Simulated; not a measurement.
Level of theory: DFT PBE, scalar-relativistic, plane waves, PAW. Settings: cutoff 420 eV, Γ-centred meshes spaced at most about 0.3 Å⁻¹, and about 0.25 Å⁻¹ or finer for metals (2π included), Gaussian smearing. No spin polarisation.

All energies are static (0 K, no zero-point motion).

Question: Order these relaxed structures of Sn₃TeS₂ by energy, lowest first, with the energy over the lowest of them.
A.

```
CELL_PARAMETERS angstrom
2.15158 -18.11138 0.00000
2.15158 18.11138 0.00000
0.00000 0.00000 4.33379
ATOMIC_POSITIONS crystal
Sn 0.55198 0.44802 0.75000
Sn 0.12868 0.87131 0.25000
Sn 0.44802 0.55198 0.25000
Sn 0.87131 0.12868 0.75000
Sn 0.21225 0.78775 0.75000
Sn 0.78775 0.21225 0.25000
Te 0.04757 0.95243 0.25000
Te 0.95243 0.04757 0.75000
S 0.62360 0.37640 0.75000
S 0.37640 0.62360 0.25000
S 0.71692 0.28308 0.25000
S 0.28308 0.71692 0.75000
```

B.

```
CELL_PARAMETERS angstrom
4.24068 0.00000 0.00000
0.00000 4.24068 0.00000
0.00000 0.00000 9.61053
ATOMIC_POSITIONS crystal
Sn 0.50000 0.00000 0.64430
Sn 0.00000 0.50000 0.35570
Sn 0.50000 0.50000 0.00000
Te 0.00000 0.00000 0.00000
S 0.50000 0.00000 0.37445
S 0.00000 0.50000 0.62555
```

Answer: A (0 meV/atom), B (77 meV/atom). Forms: A Cmcm; B P-4m2. Counting S or Te atoms around Sn (for each partner element, those within 1.25 times its shortest distance or 1.15 times the sum of covalent radii, where it is the nearest in units of that sum or under 1.3; a plus sign parts groups by distance over the sum of covalent radii; a slash parts the counts of unlike sites): A has Sn 1+4/5; B has Sn 4/1+4. Both come from invented guesses. The lowest form computed isn't among them: it has Te and S ordered on rock salt sites, space group Cm (No. 8), 28.0 Å³/atom and lies 37 meV/atom below the best shown.

Weakly bound directions are ill-defined at this level, which has no dispersion term (Cmcm, P-4m2), and this can change margins and order among such cells. These runs have no spin–orbit coupling, which can matter for Te. Cells relaxed within their symmetry can be saddle points. Some types were kept out of the candidates beforehand, so the set may lack a known form.
